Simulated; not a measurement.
# GeS: how the settings move a single-point run

Question: which choices in the input matter for GeS? The cell is built on a prototype (rocksalt) and needn't be the phase found in nature.

Computed with an electronic-structure code (reference: DFT, PBE, plane waves, PAW, unless a step's input says otherwise).

3 further runs of the same task are left out: 3 that didn't finish.

## 1. The starting structure

The structure is cubic, space group Fm-3m (No. 225). Conventional cell: a = 5.393 Å, b = 5.393 Å, c = 5.393 Å, α = 90.00°, β = 90.00°, γ = 90.00°. Ge (site symmetry m-3m) has 6 S at 2.70 Å as nearest neighbours. S (site symmetry m-3m) is surrounded by 6 Ge at 2.70 Å.

Coordinates:

```
Ge S
1.0
     0.00000    2.69672    2.69672
     2.69672    0.00000    2.69672
     2.69672    2.69672    0.00000
Ge S
1 1
Direct
  0.00000 0.00000 0.00000
  0.50000 0.50000 0.50000
```

## 2. The reference run

The input, input.yaml:

```yaml
crystal:
  lattice:
    - [0.0, 2.6967186097, 2.6967186097]
    - [2.6967186097, 0.0, 2.6967186097]
    - [2.6967186097, 2.6967186097, 0.0]
  atoms:
    - { symbol: Ge, position: [0.0, 0.0, 0.0] }
    - { symbol: S, position: [0.5, 0.5, 0.5] }
kpoints:
  mp_grid: { grid: [6, 6, 6] }
hamiltonian:
  xc: pbe
scf:
  occupations: { method: fixed }
  n_extra_bands: 4
output:
  forces: true
  stress: true
  eigenvalues: true
```

Launch:

```
dft run input.yaml --threads 4 --pin off --max-ram 3686MiB --backend cpu --events-out ev --progress --plain --runs-dir out
```

## 3. Variant: eigensolver.kind dense

input.yaml: that of step 2 with these lines changed.

```diff
@@ -15,2 +15,3 @@
   n_extra_bands: 4
+  eigensolver: { kind: dense }
 output:
```

## 4. Changed: occupations.method fermi_dirac, occupations.width 0.5

input.yaml: that of step 2 with these lines changed.

```diff
@@ -13,3 +13,3 @@
 scf:
-  occupations: { method: fixed }
+  occupations: { method: fermi_dirac, width: 0.5 }
   n_extra_bands: 4
```

## 5. Changed: occupations.method gaussian, occupations.width 0.001

input.yaml: that of step 2 with these lines changed.

```diff
@@ -13,3 +13,3 @@
 scf:
-  occupations: { method: fixed }
+  occupations: { method: gaussian, width: 0.001 }
   n_extra_bands: 4
```

## 6. Variant: accuracy high

input.yaml: that of step 2 with these lines changed.

```diff
@@ -19 +19,2 @@
   eigenvalues: true
+accuracy: high
```

## 7. Changed: occupations.method gaussian, occupations.width 0.2

input.yaml: that of step 2 with these lines changed.

```diff
@@ -13,3 +13,3 @@
 scf:
-  occupations: { method: fixed }
+  occupations: { method: gaussian, width: 0.2 }
   n_extra_bands: 4
```

What does the calculation give? Wanted: for each run, ending; energy change; pressure; gap; force.

**Answer**, as computed:

```
                                                     run     ending         energy change  pressure (GPa)  gap (eV)  force (eV/Å)  cycles   time
                                               reference  converged                     0             1.2      0.21          0.00       6    4 s
                               1: eigensolver.kind dense  converged          0.0 meV/atom             1.2      0.21          0.00       6   27 s
2: occupations.method fermi_dirac, occupations.width 0.5  converged  +36.2 meV/atom (σ→0)             1.2      0.20          0.00       8  3.5 s
 3: occupations.method gaussian, occupations.width 0.001  converged    0.0 meV/atom (σ→0)             1.2      0.21          0.00       6  2.6 s
                                        4: accuracy high  converged          0.0 meV/atom             1.2      0.21          0.00       8  3.3 s
   5: occupations.method gaussian, occupations.width 0.2  converged   +0.1 meV/atom (σ→0)             1.3      0.21          0.00       6  3.1 s
```

Residual by cycle in the longest SCF loop of each run; runs are numbered as in the table. The quantity is the density residual dr2, in eV.

```
cycle  reference    run 1   run 2    run 3    run 4    run 5
    1    0.00114  0.00118  0.0011  0.00115  0.00114  0.00134
    2     1.9e-4   1.9e-4  2.8e-4   3.0e-4   1.9e-4   3.6e-4
    3     2.0e-5   1.6e-5  3.8e-5   4.8e-5   2.0e-5   4.8e-5
    4     7.5e-7   1.6e-7  5.5e-6   2.7e-6   7.5e-7   2.8e-6
    5     3.2e-6   6.5e-9  1.7e-6   3.9e-8   3.2e-6   4.7e-8
    6     6.2e-9  1.5e-10  3.6e-7  9.4e-11   6.5e-9  8.9e-11
    7          -        -  7.3e-8        -  7.4e-10        -
    8          -        -  3.5e-9        -  6.3e-12        -
```

**Reading.** Of the variants the dearest is «eigensolver.kind dense» (27 s), the cheapest «occupations.method gaussian, occupations.width 0.001» (2.6 s), on a shared host.

Timing: 6 of the runs behind this (inputs of 2 atoms) took 2.6 to 27 s of wall time each (median 3.4 s), on 4 threads (processor not recorded). For example: PBE single point, 4 s. The program was a development build.
